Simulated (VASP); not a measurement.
Set up this calculation in VASP 6.6.1, as the native input.

```
Task                   : relaxation of cell and atoms
Functional             : PBEsol
Potentials or basis    : VASP PAW PBE potentials, release 64 (Sr_sv, Hf_pv, O)
Cutoff                 : 600 eV
k mesh                 : 6 × 6 × 6
Occupations            : gaussian, width 0.02 eV
Spin                   : no spin polarisation
Dipole correction      : no
Further INCAR settings : ALGO = Fast; EDIFF = 1e-06; IBRION = 2; EDIFFG = -0.002; NSW = 100; ISIF = 3
```

The structure of SrHfO3 lies in POSCAR:

```
SrHfO3
1.0
    4.1138000000      0.0000000000      0.0000000000
    0.0000000000      4.1138000000      0.0000000000
    0.0000000000      0.0000000000      4.1138000000
Sr Hf O
1 1 3
Direct
    0.0000000000      0.0000000000      0.0000000000
    0.5000000000      0.5000000000      0.5000000000
    0.5000000000      0.5000000000      0.0000000000
    0.5000000000      0.0000000000      0.5000000000
    0.0000000000      0.5000000000      0.5000000000
```

The cell comes from a database or a generator and needn't be the stable form of this composition.

These files were run (other wordings do the same):

INCAR

```
SYSTEM = SrHfO3
PREC     = Accurate       ! precision mode
ENCUT    = 600            ! plane-wave cutoff, eV
EDIFF    = 1E-6           ! SCF threshold, eV
ISMEAR   = 0              ! smearing method
SIGMA    = 0.02           ! smearing width, eV
LREAL    = .FALSE.        ! projectors in reciprocal space
LASPH    = .TRUE.         ! aspherical terms in the spheres
NELM     = 100            ! most SCF steps
ALGO     = Fast           ! electronic algorithm
ISIF     = 3              ! what is computed and relaxed
LWAVE    = .FALSE.        ! write WAVECAR
LCHARG   = .FALSE.        ! write CHGCAR
GGA      = PS             ! functional
IBRION   = 2              ! ionic algorithm
NSW      = 100            ! ionic steps
EDIFFG   = -0.002         ! ionic threshold
```

KPOINTS

```
regular mesh
0
G
  6 6 6
  0 0 0
```

Potentials or basis: VASP PAW PBE potentials, release 64 (Sr_sv, Hf_pv, O).

Command:

```sh
$ cat potpaw_PBE.64/Sr_sv/POTCAR potpaw_PBE.64/Hf_pv/POTCAR potpaw_PBE.64/O/POTCAR > POTCAR
$ mpirun -np 1 vasp_std > vasp.out
```

It gave:

```yaml
Relaxed_volume: 13.73 Å³/atom
Relaxed_cell: a = 4.095 Å, b = 4.095 Å, c = 4.095 Å, α = 90.00°, β = 90.00°, γ = 90.00°
Space_group_after_relaxing_to_0.05_Å: Pm-3m (No. 221)
Energy_gained_by_relaxing: 1.5 meV/atom
Ionic_steps: 3
Pressure_after_relaxing: 0.0 GPa
Band_gap_on_the_k_mesh: 3.69 eV, indirect (least direct gap 3.97 eV)
```

Caveat: the PAW data sets were made with another functional, which shifts forces and pressure a little; spin-orbit coupling is left out, which moves the levels of the heavy elements.

It took 80 s on 1 thread of Intel(R) Xeon(R) Platinum 8488C (Sapphire Rapids) (shared host), peak memory 0.24 GiB.
